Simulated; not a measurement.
Here is an unrelaxed guess for Tb₂C₃.

```
Tb C
1.0
     4.06752    0.00000    0.00000
    -2.03376    3.52257    0.00000
     0.00000    0.00000    7.48526
Tb C
2 3
Direct
  0.00000 0.00000 0.33257
  0.00000 0.00000 0.66743
  0.33333 0.66667 0.00000
  0.66667 0.33333 0.00000
  0.00000 0.00000 0.00000
```

Computed with an electronic-structure code, DFT PBE, scalar-relativistic, plane waves, PAW, and for the lanthanide a 4f-in-core norm-conserving potential. Cutoff 690 eV; k points 6×6×2 on the computed 5-atom cell (Γ-centred); Gaussian smearing, width 0.10 eV; no spin polarisation.

Energies over the elements count from the elements' standard structures at the same level, with no fitted energy shifts.

**Question.** What does a single point on this coarse mesh give?

**Answer.** The pressure is -12.5 GPa (the mean over three directions, positive in compression), the largest force is 6.88 eV/Å, and the energy is +2.76 eV/atom against the elements. The shortest distance is 2.35 Å.

**Question.** Is it a good guess?

**Answer.** A rough one: relaxing gains about 0.94 eV/atom (the start's value is from the coarse mesh, so the gain is rough) in 16 ionic steps and ends at +1.82 eV/atom on the finer mesh. The symmetry stays P6/mmm (No. 191). The volume per atom shrinks by 24.4 %, from 21.4 to 16.2 Å³. The shortest distance goes from 2.35 Å (C–C) to 2.03 Å (C–C). The ratio c/a of the conventional cell changes by a factor of 1.17. Conventional cell: a = 3.521 Å, c = 7.551 Å. Around Tb lie 1 C at 2.14 Å and 6 C at 2.95 Å; around C on a site of symmetry -6m2 lie 6 C at 2.03 Å and 6 Tb at 2.95 Å; around C on a site of symmetry 6/mmm lie 6 C at 2.03 Å and 2 Tb at 2.14 Å.

The last run used a 12×12×6 mesh (in the run's order of axes) for its 5-atom cell and Gaussian smearing of 0.10 eV. The reference form of C is held partly by dispersion forces, which this level lacks. The relaxation can't lower the symmetry of the start, and the grade says only how near the guess is to its own end. A structure relaxed within its symmetry needn't be a true minimum. Another cell of Tb2C3 relaxed alike, in Pmmm, lies 0.90 eV/atom lower, so this cell isn't the stable form at this level.

The lanthanide is trivalent by construction, without f bands, f moments or other valences. The reference runs of the other elements, and any phases without the lanthanide, used 420 eV, which shifts energies against them by under 10 meV/atom. The lanthanide's reference is the lowest of its hcp, dhcp and fcc cells.

Wall times with 5 atoms in the input, where recorded: PBE single point, 11 s; PBE cell relaxation (3 runs), 83 s to 13 min each. They ran on one thread of Intel Xeon at 2.5 GHz (Skylake/Cascade Lake). Launch command: `dft run input.yaml --threads 1 --pin off --max-ram 2560MiB --backend cpu --events-out ev --progress --plain --runs-dir out`. This isn't a like-for-like benchmark. The hosts were shared with other jobs. The program was a development build.
